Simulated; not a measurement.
Here is an unrelaxed guess for Al4NF.

```
Al N F
1.0
     3.40895    0.00000    0.00000
     0.00000    3.40895    0.00000
     0.00000    0.00000    5.87579
Al N F
4 1 1
Direct
  0.50000 0.00000 0.00000
  0.00000 0.50000 0.00000
  0.00000 0.00000 0.27700
  0.00000 0.00000 0.72300
  0.00000 0.00000 0.00000
  0.50000 0.50000 0.50000
```

Method: DFT PBE, scalar-relativistic, plane waves, PAW. Cutoff 420 eV; k points 6×6×4 on the computed 6-atom cell (Γ-centred); Gaussian smearing, width 0.10 eV; no spin polarisation.

Formation energies are uncorrected and refer to the elements' standard structures at the same level (F₂, N₂ as molecules).

Problem. Estimate its pressure, forces and energy as it stands.

Solution. The pressure is 78.3 GPa (the mean over three directions, positive in compression), the largest force is 12.54 eV/Å, and the energy is +1.42 eV/atom against the elements. The shortest distance is 1.63 Å.

Problem. Is it a good guess?

Solution. A poor one: relaxing gains about 1.4 eV/atom (the start's value is from the coarse mesh, so the gain is rough) in 21 ionic steps and ends at +0.05 eV/atom on the finer mesh. The symmetry stays P4/mmm (No. 123). The volume per atom grows by 57.5 %, from 11.4 to 17.9 Å³. The shortest distance goes from 1.63 Å (Al–N) to 1.85 Å (Al–N). The ratio c/a of the conventional cell changes by a factor of 1.24. Conventional cell: a = 3.692 Å, c = 7.894 Å. Around Al on a site of symmetry mmm lie 2 N at 1.85 Å, 4 Al at 2.61 Å and 4 Al at 3.21 Å; N has 4 Al at 1.85 Å and 2 Al at 2.63 Å; F is surrounded by 8 Al at 2.92 Å (long against covalent radii, as for large ions); 1 more site not described.

The last run used a 10×10×6 mesh (in the run's order of axes) for its 6-atom cell and Gaussian smearing of 0.10 eV. The relaxation can't lower the symmetry of the start, and the grade says only how near the guess is to its own end. A structure relaxed within its symmetry needn't be a true minimum. Another cell of Al4NF relaxed alike, in P-43m, lies 0.45 eV/atom lower, so this cell isn't the stable form at this level.

Wall time of the runs with 6 atoms in the input, where recorded: PBE single point (3 runs), 5.7 to 21 s each; PBE cell relaxation (3 runs), 50 s to 2.7 min each. They ran on one thread of Intel Xeon at 2.5 GHz (Skylake/Cascade Lake). Launch command: `dft run input.yaml --threads 1 --pin off --max-ram 2560MiB --backend cpu --events-out ev --progress --plain --runs-dir out`. This isn't a like-for-like benchmark. The hosts were shared, and the program was a development build.
